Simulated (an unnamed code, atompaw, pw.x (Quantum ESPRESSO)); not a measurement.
**La (Z = 57): does the PAW (atompaw) potential hold in the solid?**

* Element: La
* Generator: atompaw 4.2.0.5
* Type: PAW
* Functional: PBE
* Relativity: scalar-relativistic
* Frozen core: [Kr] 4d10
* Valence charge: 11
* Reference configuration: 4f0 5s2 5p6 5d1 6s2 6p0
* Partial waves: 5s (bound); 6s (bound); 5p (bound); 6p (bound, empty); 5d (bound); 5d channel at 5.15 Ry; 4f (bound, empty); 4f channel at 0.55 Ry
* Local potential: bessel scheme, radius 2.55 bohr
* Core correction: smooth core density matched at 2.75 bohr
* Augmentation charge: sinc compensation charge, radius 2.30 bohr; PAW radius 3.00 bohr; waves and projectors: bloechl

Crystal test: bcc La in pw.x 7.5, no spin, 11³ k-points, Fermi–Dirac smearing 0.01 Ry, cutoffs 40/400 Ry. The reference is all-electron LAPW (unnamed code) with the same functional, mesh and smearing; V0 and B0 come from Birch–Murnaghan fits to the pressures at five volumes. Errors are pseudo minus all-electron; Δ is the rms difference of the E(V) curves that follow from these fits, minima aligned, over ±6 % about the mean V0. Mesh and smearing are coarse, so the numbers serve the comparison and aren't converged zero-temperature values; the lattice is a test structure that the element need not adopt.

All-electron: a0 = 4.241 Å (V0 = 38.13 Å³/atom), B0 = 25.4 GPa.

Q: How far does the potential miss the all-electron equation of state?

A: mean pressure error (GPa): +0.04; a0 (Å): 4.242; a0 error (%): +0.04; B0 error (%): +0.8; Δ (meV/atom): 0.3.

```tsv
V (Å³/atom)	P all-electron (GPa)	P pseudo (GPa)
35.920	1.64	1.70
36.866	0.89	0.94
37.811	0.21	0.25
38.756	-0.41	-0.38
39.702	-0.97	-0.95
```

Q: At the middle volume, how do free energy and pressure move when the wave cutoff is lowered (ecutrho held at 400 Ry)?

A:

```json
{"cutoff (Ry)": "18", "shift of F (meV/atom)": "+20.5", "shift of P (GPa)": "-0.19"}
{"cutoff (Ry)": "24", "shift of F (meV/atom)": "+3.9", "shift of P (GPa)": "+0.02"}
{"cutoff (Ry)": "32", "shift of F (meV/atom)": "+0.7", "shift of P (GPa)": "+0.01"}
```

The run at the middle volume (56 k-points, 8 iterations) took about 41 s on one core of a shared host (Intel(R) Xeon(R) Platinum 8259CL CPU @ 2.50GHz, 96 threads, 755 GiB, load 41).
